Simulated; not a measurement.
## Calculated gradients around a point defect for PbS with Te replacing S

Defect: Te replacing S, neutral cell, 24 atoms; a supercell of PbS (space group Cmcm) built from a Materials Project structure (computed, not necessarily an observed phase), with the ions relaxed around the defect (PBE).

```cif
data_TePb12S11
_symmetry_space_group_name_H-M 'Amm2'
_symmetry_Int_Tables_number 38
_cell_length_a 8.5586
_cell_length_b 12.4797
_cell_length_c 11.9826
_cell_angle_alpha 90.000
_cell_angle_beta 90.000
_cell_angle_gamma 90.000
loop_
_atom_site_label
_atom_site_type_symbol
_atom_site_symmetry_multiplicity
_atom_site_Wyckoff_symbol
_atom_site_fract_x
_atom_site_fract_y
_atom_site_fract_z
Pb1 Pb 2 b 0.5000 0.5000 0.7069
Pb2 Pb 2 a 0.0000 0.5000 0.7025
Pb3 Pb 4 e 0.5000 0.6683 0.2027
Pb4 Pb 4 d 0.0000 0.6622 0.2071
Pb7 Pb 4 c 0.7455 0.5000 0.9624
Pb9 Pb 8 f 0.7627 0.6762 0.4652
Te Te 2 b 0.5000 0.5000 0.4542
S14 S 2 a 0.0000 0.5000 0.4758
S15 S 4 e 0.5000 0.6675 0.9748
S16 S 4 d 0.0000 0.6576 0.9816
S19 S 4 c 0.7477 0.5000 0.1882
S21 S 8 f 0.7520 0.6675 0.6915
```

One atom of each set is listed; the run and its k-mesh use a cell of 24 atoms with edges of 8.65, 11.98, 8.56 Å.

Method: Kohn–Sham DFT, r2SCAN, plane waves and PAW, scalar-relativistic, 500 eV cutoff, Γ-centred 3×3×2 k-points, Fermi–Dirac smearing 0.01 eV.

V_zz is the principal component of the electric field gradient with the largest magnitude, η = (V_xx − V_yy)/V_zz and C_Q = eQV_zz/h.

Moments used: Q(33S) = -69.40 mb. A dash for C_Q marks nuclei without such a moment.

The last gradient column comes from a run on the pure host: its own cell of 4 atoms at the same lattice, r2SCAN, 8×8×8 k-points, ions relaxed with PBE. Small differences can come from the two k-meshes.

Question: List the sites by distance from the defect with their parameters.

Answer: The run is not spin-polarised.

```json
{"site": "Te", "atoms alike": "1", "distance (Å)": "0.00", "V_zz (10²¹ V/m²)": "5.23", "η": "0.20", "C_Q (MHz)": "–", "V_zz (η) in the pure host": "S 0.66 (0.70)"}
{"site": "Pb1", "atoms alike": "1", "distance (Å)": "3.03", "V_zz (10²¹ V/m²)": "-23.1", "η": "0.10", "C_Q (MHz)": "–", "V_zz (η) in the pure host": "-22.3 (0.12)"}
{"site": "Pb9", "atoms alike": "4", "distance (Å)": "3.15", "V_zz (10²¹ V/m²)": "15.83", "η": "0.80", "C_Q (MHz)": "–", "V_zz (η) in the pure host": "-22.3 (0.12)"}
{"site": "Pb3", "atoms alike": "2", "distance (Å)": "3.67", "V_zz (10²¹ V/m²)": "-18.38", "η": "0.07", "C_Q (MHz)": "–", "V_zz (η) in the pure host": "-22.3 (0.12)"}
{"site": "S19", "atoms alike": "2", "distance (Å)": "3.83", "V_zz (10²¹ V/m²)": "0.95", "η": "0.02", "C_Q (MHz)": "-1.59", "V_zz (η) in the pure host": "0.66 (0.70)"}
{"site": "S21", "atoms alike": "4", "distance (Å)": "4.14", "V_zz (10²¹ V/m²)": "0.99", "η": "0.50", "C_Q (MHz)": "-1.67", "V_zz (η) in the pure host": "0.66 (0.70)"}
{"site": "S15", "atoms alike": "2", "distance (Å)": "4.16", "V_zz (10²¹ V/m²)": "0.99", "η": "0.94", "C_Q (MHz)": "-1.67", "V_zz (η) in the pure host": "0.66 (0.70)"}
{"site": "S14", "atoms alike": "1", "distance (Å)": "4.29", "V_zz (10²¹ V/m²)": "-1.84", "η": "0.06", "C_Q (MHz)": "3.10", "V_zz (η) in the pure host": "0.66 (0.70)"}
{"site": "Pb2", "atoms alike": "1", "distance (Å)": "5.21", "V_zz (10²¹ V/m²)": "-20.0", "η": "0.05", "C_Q (MHz)": "–", "V_zz (η) in the pure host": "-22.3 (0.12)"}
{"site": "S16", "atoms alike": "2", "distance (Å)": "6.06", "V_zz (10²¹ V/m²)": "-1.15", "η": "0.37", "C_Q (MHz)": "1.94", "V_zz (η) in the pure host": "0.66 (0.70)"}
{"site": "Pb7", "atoms alike": "2", "distance (Å)": "6.26", "V_zz (10²¹ V/m²)": "-22.9", "η": "0.10", "C_Q (MHz)": "–", "V_zz (η) in the pure host": "-22.3 (0.12)"}
```

The nearest sites are listed, then the nearest (where missing) and the farthest of each element: 11 of 12 sites, with |V_zz| up to 21.5 on the others.

Against the pure host, among the host's own atoms, the gradient tensor moves most on Pb9 at 3.15 Å, by 12.72 along its most changed direction (V_zz from -22.3 to 15.83, now along another axis); on Pb7, the farthest listed (6.26 Å), it moves by 1.79. On Pb9, S19, S15, S14 and S16 the largest value lies along another axis than in the host, so the two V_zz can't be compared directly.

The impurity has 7 Pb at 3.03–3.67 Å.

The defect repeats with the cell of 24 atoms, so it feels its images. S14, Pb2, S16 and Pb7 lie about as near to a second image as to the first, so V_zz and η there (zeros too) aren't those beside a lone defect. The relaxation keeps the site symmetry mm2 of the start, so the impurity can move only along its axis; a start off the site could end lower. Spin–orbit coupling is left out, which by the program's warning shifts gradients at and beside heavy atoms such as Pb by some per cent, and by up to a factor of two. Where η is near 1 the sign of V_zz means little. At these positions the forces reach 0.2 eV/Å with r2SCAN.

Cost: of two timed runs behind this (inputs of 4 to 24 atoms), the shorter took 38 s of wall time and the longer 3.8 min, on one thread of Arm Neoverse V2. Launch command: `dft run input.yaml --threads 1 --pin off --max-ram 3072MiB --backend cpu --events-out ev --progress --plain --runs-dir out`. The machines were shared, and the program was a development build.
